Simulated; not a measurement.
The calculation used an electronic-structure code, DFT PBE, scalar-relativistic, plane waves, PAW. Settings: cutoff 420 eV, Γ-centred meshes spaced at most about 0.3 Å⁻¹, and about 0.25 Å⁻¹ or finer for metals (2π included), Gaussian smearing. No spin polarisation.

Temperature and zero-point effects are left out.

Question: Which of these relaxed structures of B3Pd is the lowest in energy?
1.

```
B Pd
1.0
     2.89065    0.00000    0.00000
    -1.44532    2.50338    0.00000
     0.00000    0.00000    4.68517
B Pd
3 1
Direct
  0.00000 0.00000 0.50000
  0.33333 0.66667 0.63283
  0.66667 0.33333 0.36717
  0.00000 0.00000 0.00000
```

2.

```
B Pd
1.0
     2.91766    0.00000    0.00000
     0.00000    4.87720    0.00000
     0.00000    0.00000    4.90089
B Pd
6 2
Direct
  0.00000 0.65320 0.97398
  0.50000 0.66295 0.52808
  0.00000 0.33705 0.02808
  0.50000 0.34680 0.47398
  0.50000 0.43782 0.83707
  0.00000 0.56218 0.33707
  0.00000 0.98350 0.66142
  0.50000 0.01650 0.16142
```

3.

```
B Pd
1.0
     3.89308    0.00000    0.00000
    -1.94654    3.37150    0.00000
     0.00000    0.00000    5.94122
B Pd
6 2
Direct
  0.00000 0.00000 0.25000
  0.00000 0.00000 0.75000
  0.33333 0.66667 0.61073
  0.66667 0.33333 0.11073
  0.33333 0.66667 0.88927
  0.66667 0.33333 0.38927
  0.33333 0.66667 0.25000
  0.66667 0.33333 0.75000
```

Answer: 1. The next of these, cell 2, lies 70 meV/atom higher. Forms: cell 1 P-3m1; cell 2 Pmn2_1; cell 3 Na3As type, P6_3/mmc. Counting B atoms around Pd (those within 1.25 times the shortest such distance or 1.15 times the sum of covalent radii, 1.27 where that leaves under three; a plus sign parts nearer from farther groups): cell 1 has Pd 8; cell 2 has Pd 3+4; cell 3 has Pd 11. Cell 1 holds B–B nets (shortest 1.78 Å); cell 2 holds B–B nets (shortest 1.56 Å); cell 3 holds B–B pairs (shortest 1.65 Å). Origin: cell 1 and cell 3, invented; cell 2, invented, then shaken at random and relaxed again. Even the lowest of the cells shown lies +0.17 eV/atom against the elements.

Cells relaxed within their symmetry can be saddle points. Some structure types and database cells were kept out of the candidates from the start, so a known form may be missing.
